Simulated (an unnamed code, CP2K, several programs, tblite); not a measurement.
Energy against volume for Cu2CdGeSe4 in the stannite structure, at fixed shape and fractional coordinates, computed by several methods (PBE and r2SCAN, where shown, with plane waves in the unnamed code); the cell shown is that of r2SCAN. With free coordinates or axes held, a curve is too stiff, and on another method's shape its minimum isn't the method's own volume. The symmetry is I-42m (No. 121, tetragonal); a = 5.772 Å, c = 11.092 Å in the conventional setting, 23.10 Å³ an atom. Around Cu lie 4 Se at 2.41 Å; around Cd lie 4 Se at 2.66 Å; around Ge lie 4 Se at 2.41 Å; around Se lie 1 Ge at 2.41 Å and 2 Cu at 2.41 Å and 1 Cd at 2.66 Å. The structure was generated, not taken from experiment, and needn't be the ground state; spin polarisation is off. Energies count from each curve's lowest point; fits are third-order Birch-Murnaghan.

```xyz
8
Lattice="-2.8859 2.8859 5.5460 2.8859 -2.8859 5.5460 2.8859 2.8859 -5.5460" Properties=species:S:1:pos:R:3 pbc="T T T"
Cu    0.0000    2.8859    2.7730
Cu    2.8859    0.0000    2.7730
Cd    0.0000    0.0000    0.0000
Ge    0.0000    0.0000    5.5460
Se    1.3312    1.3312    7.0462
Se    1.3312   -1.3312    4.0458
Se   -1.3312    1.3312    4.0458
Se    1.5547    1.5547    1.5002
```

**Question.** GFN1-xTB (tblite), on the shape of the cell shown, as a cluster of 64 atoms at the zone centre, gives
```
V (Å³/atom)  E (meV/atom)
     20.324         84.32
     21.710         17.50
     23.095          0.00
     24.481         18.01
     25.867         61.79
```
What equilibrium volume and bulk modulus follow?

**Answer.** V₀ = 23.01 Å³ an atom and B₀ = 69 GPa.

GFN2-xTB (tblite), on the shape of the cell shown, as a cluster of 64 atoms at the zone centre:

| V (Å³/atom) | E (meV/atom) |
| --- | --- |
| 20.324 | 128.71 |
| 21.710 | 51.14 |
| 23.095 | 11.74 |
| 24.481 | 0.00 |
| 25.867 | 7.86 |

V₀ = 24.54 Å³ an atom and B₀ = 40 GPa.

PBE/SZV (CP2K), on the shape of the cell shown:
```
V (Å³/atom)  E (meV/atom)
     20.324        341.29
     21.710        178.30
     23.095         77.04
     24.481         21.43
     25.867          0.00
```
The lowest point is an end point, so the minimum isn't bracketed.

light PBE (260 eV, its own mesh), on the shape of the cell shown:
```csv
V (Å³/atom),E (meV/atom)
21.248,92.19
22.172,64.84
23.095,53.93
24.019,0.00
24.943,42.11
25.867,42.17
```
The points scatter about a smooth fit, as a low cutoff and a light mesh can make them, so no fit is quoted.

**Question.** PBE/DZVP (CP2K), on the shape of the cell shown, gives
```
V (Å³/atom)  E (meV/atom)
     20.324        159.53
     21.710         60.39
     23.095         11.91
     24.481          0.00
     25.867         14.67
```
What equilibrium volume and bulk modulus follow?

**Answer.** V₀ = 24.34 Å³ an atom and B₀ = 55 GPa.

Wall time of the runs, where recorded: PBE single point in the unnamed code (6 runs, 8 atoms), 1.7 to 4.5 s each on 2 threads. They ran on Arm Neoverse V1. The times give a sense of scale. The hosts were shared, so the times are rough. The unnamed code was a development build.
